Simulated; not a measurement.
Elements on the sites of an ideal wurtzite lattice, at a guessed lattice constant:

```xyz
16
Lattice="0.0000 0.0000 -7.4205 4.5806 7.9338 0.0000 4.5806 -7.9338 0.0000" Properties=species:S:1:pos:R:3 pbc="T T T"
Mg    6.8708   -1.3222    0.0000
Mg    4.5806   -2.6446   -3.7103
Mg    6.8708    1.3222   -3.7103
Mg    4.5806    5.2891   -3.7103
Cd    2.2903   -1.3222    0.0000
Cd    4.5806   -5.2891    0.0000
Cd    4.5806    2.6446    0.0000
Cd    2.2903    1.3222   -3.7103
Te    2.2903   -1.3222   -4.6156
Te    4.5806   -5.2891   -4.6156
Te    4.5806    2.6446   -4.6156
Te    6.8708   -1.3222   -4.6156
Te    4.5806   -2.6446   -0.9053
Te    2.2903    1.3222   -0.9053
Te    6.8708    1.3222   -0.9053
Te    4.5806    5.2891   -0.9053
```

Cell and atoms were relaxed without symmetry on coarser meshes and computed once more. The calculation used an electronic-structure code, DFT PBE, scalar-relativistic, plane waves, PAW.

Settings: cutoff 420 eV, Γ-centred mesh 3×3×3 on the computed 16-atom cell, Gaussian smearing of 0.02 eV; no spin polarisation.

The relaxation ran on 2×2×2 (shifted) and then 3×2×2 k points with a smearing of 0.1 eV, from sites shaken by 0.02 Å.

Question: What does the relaxation give?

Answer: A volume of 35.52 Å³/atom and a gap on the mesh of 1.35 eV. It lies 0.67 eV/atom below the elements' standard states (static lattices, no corrections for gases). The atoms leave their sites by 0.03 Å (root mean square) and 0.06 Å at most, and the cell stretches by up to 0.2 % at fixed volume.

```yaml
crystal:
  lattice:
    - [0.00021, -0.00017, -7.56736]
    - [4.65973, 8.05920, 0.00005]
    - [4.65901, -8.05878, -0.00031]
  atoms:
    - { symbol: Mg, position: [0.99741, 0.66643, 0.83232] }
    - { symbol: Mg, position: [0.50029, 0.33411, 0.66773] }
    - { symbol: Mg, position: [0.50019, 0.83081, 0.66736] }
    - { symbol: Mg, position: [0.50088, 0.83056, 0.16433] }
    - { symbol: Cd, position: [0.99716, 0.16575, 0.33306] }
    - { symbol: Cd, position: [0.99690, 0.16495, 0.83018] }
    - { symbol: Cd, position: [0.99729, 0.66855, 0.33285] }
    - { symbol: Cd, position: [0.49870, 0.33198, 0.16672] }
    - { symbol: Te, position: [0.61888, 0.16306, 0.33554] }
    - { symbol: Te, position: [0.61843, 0.16293, 0.82908] }
    - { symbol: Te, position: [0.61906, 0.66936, 0.33553] }
    - { symbol: Te, position: [0.62440, 0.66522, 0.83293] }
    - { symbol: Te, position: [0.12660, 0.33758, 0.66767] }
    - { symbol: Te, position: [0.12026, 0.33330, 0.16527] }
    - { symbol: Te, position: [0.12650, 0.83071, 0.66736] }
    - { symbol: Te, position: [0.12750, 0.83107, 0.16090] }
```

Spin-orbit coupling is left out, which matters for the bands of heavy elements. An odd mesh misses points on the zone edge, so a gap read on it can be too wide.

Cost: 2 runs of about 8.3 core-minutes in all (earlier runs that led there not counted), on Arm Neoverse V2 (shared hosts).